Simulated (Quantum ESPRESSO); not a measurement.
Runs of Quantum ESPRESSO 7.5 on TcO2. The structure is trigonal, space group P-3m1 (No. 164). The conventional cell has a = 2.915 Å, b = 2.915 Å, c = 4.703 Å, α = 90.00°, β = 90.00°, γ = 120.00°. Around Tc (site symmetry -3m) lie 6 O at 2.06 Å. O (site symmetry 3m) is surrounded by 3 Tc at 2.06 Å. The cell comes from a database or a generator and needn't be the stable form of this composition.

```csv
spin,U,fixed moment (μB),magnetic state asked for,moments locked,iterations with occupations held,gap on the mesh (eV),moment (μB),largest force (eV/Å)
"collinear, ferromagnetic start",Tc d U = 6 eV,-,free,none,12,1.53,1.00,(b)
"collinear, ferromagnetic start",Tc d U = 7 eV,-,free,none,12,2.01,1.00,1.44
"collinear, ferromagnetic start",Tc d U = 8 eV,-,free,none,8,2.37,3.00,(a)
"collinear, zero start",Tc d U = 7 eV,0.0,nm_spin,total,5,-,0.00,1.16
```

Alike in all rows: task single point; level PBE+U; potentials or basis JTH 2.0 PBE; cell as given; k mesh 4 × 4 × 2; cutoff (eV) 490; smearing gaussian 0.05 eV; the mesh is coarse, so values aren't converged.

Problem. Fill in the values left out.

Solution. (a) 1.70; (b) 1.39.

Caveats: all runs use coarse meshes; forces of over 1 eV/Å show positions far from the minimum, so gaps and moduli don't describe the material at rest; the total moment is fixed, so each spin has its own Fermi level (some runs).

A k mesh can miss the band edges, and the runs leave out spin-orbit coupling on Tc.

A gap of «none» marks a metal or a gap under the smearing width.

Run times: 4 timed runs behind this (PBE+U single point; inputs of 3 atoms) took 1.7 to 2.3 min of wall time each, on one thread of Arm Neoverse V1. The hosts were shared, so the times are rough.
